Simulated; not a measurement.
# TiSb (zincblende structure)

Level of theory: DFT, PBE, scalar-relativistic, no spin polarisation; plane waves to 420 eV with PAW datasets, Γ-centred 10×10×10 mesh, 0.05 eV Gaussian smearing; PAW files: the program's generated set soft_2.

```cif
data_structure
_symmetry_space_group_name_H-M 'P 1'
_symmetry_Int_Tables_number 1
_cell_length_a 4.4266
_cell_length_b 4.4266
_cell_length_c 4.4266
_cell_angle_alpha 60.000
_cell_angle_beta 60.000
_cell_angle_gamma 60.000
_cell_volume 61.33
loop_
_atom_site_label
_atom_site_type_symbol
_atom_site_fract_x
_atom_site_fract_y
_atom_site_fract_z
_atom_site_occupancy
Ti1 Ti 0.00000 0.00000 0.00000 1
Sb1 Sb 0.25000 0.25000 0.25000 1
```

This is a trial structure; measured cells of the compound in the Crystallography Open Database are in space group P63/mmc.

The geometry was relaxed with PBE and stays fixed; the gap of the first row includes a band path, the others are on their meshes. A negative pressure means that the level wants a smaller cell.

```tsv
level	k-mesh	gap (eV)	P (GPa)	rough cost (core-min)
PBE	10×10×10	metal	0.0	–
PBEsol	10×10×10	metal	-2.3	0.1
LDA	10×10×10	metal	-4.0	0.1
PBE with spin–orbit coupling	10×10×10	metal	0.0	0.6
```

Task: And under r²SCAN (10×10×10, 500 eV): gap, pressure?

Result: Gap zero (metallic), pressure -0.6 GPa; cost about 16 core-seconds.

Task: Give the gap and the pressure for HSE06 (6×6×6).

Result: Gap zero (metallic), pressure -1.4 GPa; cost about 60 core-seconds.

**Reading the ladder.**

To first order a pressure P at this geometry moves the equilibrium volume by ΔV/V ≈ P/B0, with B0 = 54 GPa from PBE's equation of state: r²SCAN −0.60/53.8 = −1.1 %, about 30.3 Å³/atom; PBEsol −2.32/53.8 = −4.3 %, about 29.3 Å³/atom; LDA −3.98/53.8 = −7.4 %, about 28.4 Å³/atom; HSE06 −1.39/53.8 = −2.6 %, about 29.9 Å³/atom (from 30.67). These are estimates, not relaxations, and those over 6 % overshoot where the cell shrinks, since it stiffens.

The pressures rise from LDA over PBEsol to PBE. The gradient terms favour an uneven density and so weaken the binding; PBEsol's are smaller than PBE's, and LDA has none.

The cell is a metal with an odd number of electrons, and spin polarisation wasn't tried.

The hybrid's mesh is coarser. The hybrid's pressure is less tightly converged. Pressures are a third of the stress tensor's trace; costs are rough, on shared cores (Arm Neoverse V2).
